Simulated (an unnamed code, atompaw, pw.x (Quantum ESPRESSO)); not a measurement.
## From atom to crystal: PAW (atompaw) potential for gold (Au)

gold (Au), PAW, made with atompaw 4.2.0.5 (PBEsol, scalar-relativistic). Core [Kr] 4d10 4f14, reference 5s2 5p6 5d10 6s1 6p0. Waves: 5s (bound): rc 1.45 bohr; 6s (bound): rc 2.15 bohr; 5p (bound): rc 1.80 bohr; 6p (bound, empty): rc 2.15 bohr; 5d (bound): rc 1.95 bohr; 5d channel at 0.95 Ry: rc 1.95 bohr. Local part: ultrasoft scheme with l = 3 at 0 Ry, radius 1.75 bohr. Core correction: smooth core density matched at 1.30 bohr. Augmentation charge: sinc compensation charge, radius 1.70 bohr; PAW radius 2.15 bohr; waves and projectors: custom rrkj vanderbiltortho.

Atomic tests: cutoffs needed: 40 Ry and 70 Ry (the cutoffs (Ry, on a coarse ladder) from which the occupation-weighted sum of valence levels, in a spherical-Bessel basis at the reference potential, stays within 10 and 1 mRy of its value at 400 Ry); ghost test: no extra level below or beside the all-electron valence levels (s, p, d, f tested) (spherical-Bessel basis up to 400 Ry, 20 bohr box); lowest eigenvalue of the overlap operator: 0.35 (s channel).

Crystal test: sc Au in pw.x 7.5, no spin, 12³ k-points, Fermi–Dirac smearing 0.01 Ry, cutoffs 85/850 Ry. The reference is all-electron LAPW (unnamed code) with the same functional, mesh and smearing; V0 and B0 come from Birch–Murnaghan fits to the pressures at five volumes. Errors are pseudo minus all-electron; Δ is the rms difference of the E(V) curves that follow from these fits, minima aligned, over ±6 % about the mean V0. Mesh and smearing are coarse, so the numbers serve the comparison and aren't converged zero-temperature values; the lattice is a test structure that the element need not adopt.

```tsv
V (Å³/atom)	P all-electron (GPa)	P pseudo (GPa)
18.515	8.26	7.77
19.002	3.97	3.51
19.489	0.34	-0.10
19.976	-2.74	-3.13
20.463	-5.34	-5.66
```

All-electron: a0 = 2.693 Å (V0 = 19.54 Å³/atom), B0 = 131.7 GPa.

Pseudopotential: mean pressure error (GPa): -0.42; a0 (Å): 2.690; a0 error (%): -0.11; B0 error (%): +0.6; Δ (meV/atom): 1.8.

Problem. At the middle volume, how do free energy and pressure move when the wave cutoff is lowered (ecutrho held at 850 Ry)?

Solution.

| cutoff (Ry) | shift of F (meV/atom) | shift of P (GPa) |
| --- | --- | --- |
| 38 | +97.9 | -2.77 |
| 51 | +15.5 | -0.19 |
| 68 | +3.4 | -0.17 |

The run at the middle volume (84 k-points, 10 iterations) took about 24 s on one core of a shared host (Intel(R) Xeon(R) 6975P-C, 192 threads, 378 GiB, load 71).
